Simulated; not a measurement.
**Cu3Sn: a single-point run**

Wanted: a converged single-point run for Cu3Sn, and a check of what comes out. The structure is shown as the input types it.

Computed with an electronic-structure code (DFT, PBEsol, PAW with the program's default frozen-core files, scalar-relativistic (as first typed), unless a step's input says otherwise).

## (1) Starting point

The structure is cubic, space group Fm-3m (No. 225). Conventional cell: a = 6.055 Å, b = 6.055 Å, c = 6.055 Å, α = 90.00°, β = 90.00°, γ = 90.00°. Cu (site symmetry m-3m) has 8 Cu at 2.62 Å as nearest neighbours. Cu (site symmetry -43m) is surrounded by 4 Cu at 2.62 Å and 4 Sn at 2.62 Å. Sn (site symmetry m-3m) is surrounded by 8 Cu at 2.62 Å.

Structure file:

```
CELL_PARAMETERS angstrom
0.00000 3.02752 3.02752
3.02752 0.00000 3.02752
3.02752 3.02752 0.00000
ATOMIC_POSITIONS crystal
Cu 0.50000 0.50000 0.50000
Cu 0.75000 0.75000 0.75000
Cu 0.25000 0.25000 0.25000
Sn 0.00000 0.00000 0.00000
```

## (2) Input and run

input.yaml

```yaml
crystal:
  lattice:
    - [0.0, 3.0275223687, 3.0275223687]
    - [3.0275223687, 0.0, 3.0275223687]
    - [3.0275223687, 3.0275223687, 0.0]
  atoms:
    - { symbol: Cu, position: [0.5, 0.5, 0.5] }
    - { symbol: Cu, position: [0.75, 0.75, 0.75] }
    - { symbol: Cu, position: [0.25, 0.25, 0.25] }
    - { symbol: Sn, position: [0.0, 0.0, 0.0] }
kpoints:
  mp_grid: { grid: [10, 10, 10] }
scf:
  occupations: { method: fermi_dirac, width: 0.05 }
  max_iter: 80
hamiltonian:
  xc: pbesol
  pseudopotentials: { kind: paw }
output:
  forces: true
  stress: true
  eigenvalues: true
  populations: true
basis:
  ecutrho_ratio: 1
```

Launch:

```
$ dft run input.yaml --threads 1 --pin off --max-ram 3072MiB --backend cpu --events-out ev --progress --plain --runs-dir out
```

**Question.** How will this run end, and is anything wrong with its input?

The program finished normally, with warnings (cutoff below recommended). It gives a pressure of 82 GPa, which is large; a structure far from rest gives such values too, whatever the setting.

Look at the input: basis.ecutrho_ratio is 1. The density grid can't hold the products of the orbitals.

The test: delete basis.ecutrho_ratio (the default then holds).

Timing: of two timed runs behind this (inputs of 4 atoms), the shorter took 9.7 s of wall time and the longer 78 s, on one thread of Intel Xeon Platinum 8488C (Sapphire Rapids). The hosts were shared with other jobs. The program was a development build.
